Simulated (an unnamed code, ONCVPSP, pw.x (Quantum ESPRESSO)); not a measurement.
## silicon: does the ONCV potential hold in the solid?

| Quantity | Value |
| --- | --- |
| Element | silicon |
| Generator | ONCVPSP 4.0.1.1 (patched build) |
| Type | optimised norm-conserving Vanderbilt (ONCV) |
| Functional | PBEsol |
| Relativity | scalar-relativistic |
| Frozen core | [Ne] |
| Valence charge | 4 |
| Reference configuration | 3s2 3p2 |
| Partial waves | 3s: rc 1.80 bohr, ncon 4, nbas 8, qcut 4 1/bohr, 2 projectors, debl 0.7 Ha; 3p: rc 2.10 bohr, ncon 4, nbas 7, qcut 4.3 1/bohr, 3 projectors, debl 1.5 Ha; d scattering state at 0.09 Ha: rc 1.75 bohr, ncon 4, nbas 8, qcut 6 1/bohr, 1 projector |
| Local potential | polynomial inside 1.60 bohr (lpopt 5, dvloc0 0 Ha) |
| Core correction | none |

Crystal test: diamond Si in pw.x 7.5, no spin, 9³ k-points, Fermi–Dirac smearing 0.01 Ry, cutoffs 60/240 Ry. The reference is all-electron LAPW (unnamed code) with the same functional, mesh and smearing; V0 and B0 come from Birch–Murnaghan fits to the pressures at five volumes. Errors are pseudo minus all-electron; Δ is the rms difference of the E(V) curves that follow from these fits, minima aligned, over ±6 % about the mean V0. Mesh and smearing are coarse, so the numbers serve the comparison and aren't converged zero-temperature values; the lattice is a test structure that the element need not adopt.

```tsv
V (Å³/atom)	P all-electron (GPa)	P pseudo (GPa)
19.005	5.52	5.24
19.505	2.66	2.44
20.005	0.14	-0.03
20.505	-2.06	-2.19
21.005	-4.00	-4.09
```

All-electron: a0 = 5.432 Å (V0 = 20.04 Å³/atom), B0 = 93.4 GPa.

Pseudopotential: mean pressure error (GPa): -0.18; a0 (Å): 5.429; a0 error (%): -0.06; B0 error (%): -1.1; Δ (meV/atom): 0.8.

Question: At the middle volume, how do free energy and pressure move when the wave cutoff is lowered (ecutrho kept at four times it)?

Answer:

```tsv
cutoff (Ry)	shift of F (meV/atom)	shift of P (GPa)
27	+9.6	-0.12
36	+3.0	+0.01
48	+2.0	-0.01
```

Input at the middle volume:

```
&control
  calculation='scf', prefix='x', pseudo_dir='./', outdir='./tmp', tstress=.true., disk_io='low'
/
&system
  ibrav=0, nat=2, ntyp=1, ecutwfc=60, ecutrho=240, nbnd=11,
  occupations='smearing', smearing='fd', degauss=0.01
/
&electrons
  conv_thr=1e-09, mixing_beta=0.4, electron_maxstep=70
/
ATOMIC_SPECIES
Si 1.0 Si.UPF
CELL_PARAMETERS angstrom
  0.00000000 2.71464380 2.71464380
  2.71464380 0.00000000 2.71464380
  2.71464380 2.71464380 0.00000000
ATOMIC_POSITIONS crystal
Si 0.0000 0.0000 0.0000
Si 0.2500 0.2500 0.2500
K_POINTS automatic
9 9 9 0 0 0
```

```bash
pw.x < Si.scf.in > Si.scf.out
```

Lines of the output:

```
Message from routine setup:
     using ibrav=0 with symmetry is DISCOURAGED, use correct ibrav instead
     lattice parameter (alat)  =       7.2548  a.u.
     unit-cell volume          =     270.0009 (a.u.)^3
     number of electrons       =         8.00
     number of Kohn-Sham states=           11
     kinetic-energy cutoff     =      60.0000  Ry
     charge density cutoff     =     240.0000  Ry
     scf convergence threshold =      1.0E-09
     Exchange-correlation= PBESOL
     number of k points=    35  Fermi-Dirac smearing, width (Ry)=  0.0100
     iteration #  1     ecut=    60.00 Ry     beta= 0.40
     total energy              =     -15.78415220 Ry
     estimated scf accuracy    <       0.05614975 Ry
     iteration #  2     ecut=    60.00 Ry     beta= 0.40
     total energy              =     -15.78118912 Ry
     estimated scf accuracy    <       0.01468543 Ry
     iteration #  3     ecut=    60.00 Ry     beta= 0.40
     total energy              =     -15.78206366 Ry
     estimated scf accuracy    <       0.00025136 Ry
     iteration #  4     ecut=    60.00 Ry     beta= 0.40
     total energy              =     -15.78208214 Ry
     estimated scf accuracy    <       0.00000075 Ry
     iteration #  5     ecut=    60.00 Ry     beta= 0.40
     total energy              =     -15.78208279 Ry
     estimated scf accuracy    <       0.00000007 Ry
     iteration #  6     ecut=    60.00 Ry     beta= 0.40
     total energy              =     -15.78208280 Ry
     estimated scf accuracy    <          5.4E-09 Ry
     iteration #  7     ecut=    60.00 Ry     beta= 0.40
     the Fermi energy is     6.3888 ev
!    total energy              =     -15.78208281 Ry
     estimated scf accuracy    <          1.9E-10 Ry
     smearing contrib. (-TS)   =      -0.00036073 Ry
     The total energy is F=E-TS. E is the sum of the following terms:
     one-electron contribution =       4.71829400 Ry
     hartree contribution      =       1.07657057 Ry
     xc contribution           =      -4.77543865 Ry
     ewald contribution        =     -16.80114800 Ry
     convergence has been achieved in   7 iterations
          total   stress  (Ry/bohr**3)                   (kbar)     P=       -0.30
```

The run at the middle volume (35 k-points, 7 iterations) took about 19 s on one core of a shared host (Neoverse-N1, 64 threads, 124 GiB, load 59).
